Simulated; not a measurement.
**Be started on a P site next to P started in the widest void in zincblende AlP, 65 atoms, charge +2**

All numbers come from an electronic-structure code (PAW, plane waves, no spin–orbit coupling) at the single k point (¼, ¼, ¼) without its symmetry partners. The atoms were relaxed with PBEsol in a fixed cell; other functionals are single points on those atoms unless said otherwise. The valence top and gap of the host come from its small cell on a dense mesh, with the band extrema sought between the mesh points, lined up by the mean potential, PBEsol gap 1.45 eV, HSE06 gap 2.28 eV, r²SCAN gap 1.92 eV. The charge correction uses an assumed dielectric constant of 9.8.

Cell: a = 10.940 Å, b = 10.940 Å, c = 10.940 Å, α = 90.00°, β = 90.00°, γ = 90.00°.

Nearest atoms after relaxation, from the placed atom (for vacancies from the middle of the vacant sites): P at 2.01 Å, Al at 2.46 Å, Al at 2.46 Å, Al at 2.59 Å, Al at 2.61 Å.

Chemical potentials μ are those of reference phases of the elements at zero temperature by the same functional (the usual solids, diamond for C, grey Sn, and the molecules H2, N2, O2, F2, Cl2, Br2 and S8).

```csv
functional,E(defect) − E(host) − Σ nμ + q·E_VBM (eV),monopole (eV),alignment (eV),formation energy at E_F = VBM (eV),moment (μB),"wall time, shared host"
PBEsol,3.90,0.76,-0.07,4.59,0 (no spin),68 s on 7 threads of Neoverse-V2 (relaxation)
HSE06,4.03,0.76,-0.04,4.75,0 (no spin),3.4 min on 7 threads of Neoverse-V2
r²SCAN,4.53,0.76,-0.05,5.24,0 (no spin),41 s on 7 threads of Neoverse-V2
```

Problem. How does the monopole term follow by hand for this cubic cell?

Solution. q²·α·e²/(4πε₀)/(2εL) with the Madelung constant α = 2.837 and e²/4πε₀ = 14.40 eV·Å: 4 × 2.837 × 14.40 / (2 × 9.8 × 10.940) = 0.76 eV.

HSE06 one-electron levels near the gap (the ten most localised at most), from the host's valence top, not corrected for the charge's images:

```csv
level (eV),spin,filling,atoms sharing it,element of the atom with most weight
-0.22,both,2.00,44.5,spread
-0.21,both,2.00,43.7,spread
0.10,both,2.00,28.2,spread
1.13,both,0.00,12.4,Be
2.12,both,0.00,13.4,P
2.26,both,0.00,13.7,P
```

r²SCAN one-electron levels near the gap (the ten most localised at most), from the host's valence top, not corrected for the charge's images:

```tsv
level (eV)	spin	filling	atoms sharing it	element of the atom with most weight
-0.21	both	2.00	44.0	spread
-0.19	both	2.00	42.9	spread
0.09	both	2.00	30.0	spread
0.78	both	0.00	13.4	Be
1.71	both	0.00	13.4	P
1.86	both	0.00	13.3	P
```

All elements are taken at their own reference at once; growth conditions shift these energies, within the limits that competing phases set.

One k point and a cell of this size can leave errors of several tenths of an eV in such numbers.
